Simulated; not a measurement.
**BaCaTi2O6 (tetragonal BaTiO3 sites, Pmm2): zone-centre phonons and dielectric response**

Perturbation theory with PBEsol in a plane-wave code on the PBEsol cell, ground state and force constants on a 6×4×6 mesh. Spin-unpolarised throughout. Whether this structure exists isn't addressed.

The symmetry is Pmm2 (No. 25, orthorhombic); a = 3.879 Å, b = 7.748 Å, c = 4.046 Å in the conventional setting, 12.16 Å³ an atom. Ca is surrounded by 8 O at 2.43–2.71 Å; Ti is surrounded by 6 O at 1.81–2.24 Å; O is surrounded by 2 Ti at 1.95 Å and 1 Ca at 2.43 Å and 2 Ba at 2.75–2.96 Å; O is surrounded by 2 Ti at 1.91 Å and 2 Ca at 2.43 Å; O is surrounded by 2 Ti at 1.81–2.24 Å and 2 Ca at 2.71 Å and 2 Ba at 2.82 Å; Ba is surrounded by 12 O at 2.75–2.96 Å; O is surrounded by 2 Ti at 2.00 Å and 4 Ba at 2.75–2.86 Å.

```xyz
10
Lattice="3.8788 0.0000 0.0000 0.0000 7.7481 0.0000 0.0000 0.0000 4.0461" Properties=species:S:1:pos:R:3 pbc="T T T"
Ca    1.9394    0.0000    1.3642
Ti    0.0000    5.8640    3.6392
O     1.9394    5.8829    3.8597
O     0.0000    0.0000    3.9512
O     0.0000    5.9182    1.8299
Ba    1.9394    3.8740    1.6910
Ti    0.0000    1.8841    3.6392
O     1.9394    1.8651    3.8597
O     0.0000    3.8740    3.7910
O     0.0000    1.8298    1.8299
```

Optical modes without the longitudinal term:
```json
{"ω (cm⁻¹)": "121", "degeneracy": "1", "IR intensity, summed over the level ((D/Å)²/amu)": "2.00"}
{"ω (cm⁻¹)": "125", "degeneracy": "1", "IR intensity, summed over the level ((D/Å)²/amu)": "0.04"}
{"ω (cm⁻¹)": "132", "degeneracy": "1", "IR intensity, summed over the level ((D/Å)²/amu)": "60.27"}
{"ω (cm⁻¹)": "138", "degeneracy": "1", "IR intensity, summed over the level ((D/Å)²/amu)": "0.00"}
{"ω (cm⁻¹)": "149", "degeneracy": "1", "IR intensity, summed over the level ((D/Å)²/amu)": "82.85"}
{"ω (cm⁻¹)": "158", "degeneracy": "1", "IR intensity, summed over the level ((D/Å)²/amu)": "3.89"}
{"ω (cm⁻¹)": "166", "degeneracy": "1", "IR intensity, summed over the level ((D/Å)²/amu)": "61.81"}
{"ω (cm⁻¹)": "171", "degeneracy": "1", "IR intensity, summed over the level ((D/Å)²/amu)": "16.11"}
{"ω (cm⁻¹)": "175", "degeneracy": "1", "IR intensity, summed over the level ((D/Å)²/amu)": "43.34"}
{"ω (cm⁻¹)": "209", "degeneracy": "1", "IR intensity, summed over the level ((D/Å)²/amu)": "1.09"}
{"ω (cm⁻¹)": "219", "degeneracy": "1", "IR intensity, summed over the level ((D/Å)²/amu)": "0.00"}
{"ω (cm⁻¹)": "252", "degeneracy": "1", "IR intensity, summed over the level ((D/Å)²/amu)": "0.00"}
{"ω (cm⁻¹)": "264", "degeneracy": "1", "IR intensity, summed over the level ((D/Å)²/amu)": "0.29"}
{"ω (cm⁻¹)": "268", "degeneracy": "1", "IR intensity, summed over the level ((D/Å)²/amu)": "1.05"}
{"ω (cm⁻¹)": "274", "degeneracy": "1", "IR intensity, summed over the level ((D/Å)²/amu)": "2.26"}
{"ω (cm⁻¹)": "309", "degeneracy": "1", "IR intensity, summed over the level ((D/Å)²/amu)": "0.77"}
{"ω (cm⁻¹)": "318", "degeneracy": "1", "IR intensity, summed over the level ((D/Å)²/amu)": "0.00"}
{"ω (cm⁻¹)": "330", "degeneracy": "1", "IR intensity, summed over the level ((D/Å)²/amu)": "0.03"}
{"ω (cm⁻¹)": "336", "degeneracy": "1", "IR intensity, summed over the level ((D/Å)²/amu)": "0.20"}
{"ω (cm⁻¹)": "349", "degeneracy": "1", "IR intensity, summed over the level ((D/Å)²/amu)": "44.31"}
{"ω (cm⁻¹)": "484", "degeneracy": "1", "IR intensity, summed over the level ((D/Å)²/amu)": "0.00"}
{"ω (cm⁻¹)": "496", "degeneracy": "1", "IR intensity, summed over the level ((D/Å)²/amu)": "18.13"}
{"ω (cm⁻¹)": "521", "degeneracy": "1", "IR intensity, summed over the level ((D/Å)²/amu)": "28.35"}
{"ω (cm⁻¹)": "523", "degeneracy": "1", "IR intensity, summed over the level ((D/Å)²/amu)": "3.45"}
{"ω (cm⁻¹)": "582", "degeneracy": "1", "IR intensity, summed over the level ((D/Å)²/amu)": "1.34"}
{"ω (cm⁻¹)": "601", "degeneracy": "1", "IR intensity, summed over the level ((D/Å)²/amu)": "40.90"}
{"ω (cm⁻¹)": "746", "degeneracy": "1", "IR intensity, summed over the level ((D/Å)²/amu)": "8.81"}
```

All optical modes at Γ are real, from 121 to 746 cm⁻¹ without the longitudinal term; this says nothing of other wave vectors. With the long-range field the highest mode reaches 808 cm⁻¹. Of the real levels 22 are infrared active, the strongest at 149 cm⁻¹.

The electronic dielectric tensor ε∞ is 6.04, 6.02 and 5.34 along x, y and z. With the ions relaxed, ε⁰ is 101, 111 and 24 along x, y and z. Born charges, averaged over directions: Ca +2.55, Ti +6.27, O -3.14 to -2.68, Ba +2.77 e. The program notes that the ground state's band table doesn't vouch for all the bands that the response reads.

For comparison, on the r2SCAN cell the mean ε∞ is 5.17 with r2SCAN (ground state on 6×4×6; least gap 2.44 eV).

Spin-orbit coupling is left out.

Timing: 7 timed runs behind this took 28 s to 5.9 min of wall time each (median 2.3 min), on 2 threads of AMD EPYC 7R13 (Zen 3), plus one NVIDIA H100 GPU for 2 of the runs. For example: PBE band structure (10 atoms), 28 s on 2 threads; r2SCAN single point (10 atoms), 35 s on 2 threads; PBEsol phonon run, 1.8 min on one NVIDIA H100 GPU, with 2 threads; PBEsol relaxation (10 atoms), 4.4 min on 2 threads; r2SCAN relaxation (10 atoms), 4.5 min on 2 threads; PBE relaxation (10 atoms), 5.9 min on 2 threads. Launch command of the longest: `dft run input.yaml --threads 2 --pin off --max-ram 29491MiB --backend cpu --events-out ev --progress --plain --runs-dir out`. Each time covers all that its run computed. The hosts were shared with other jobs. The program was a development build.
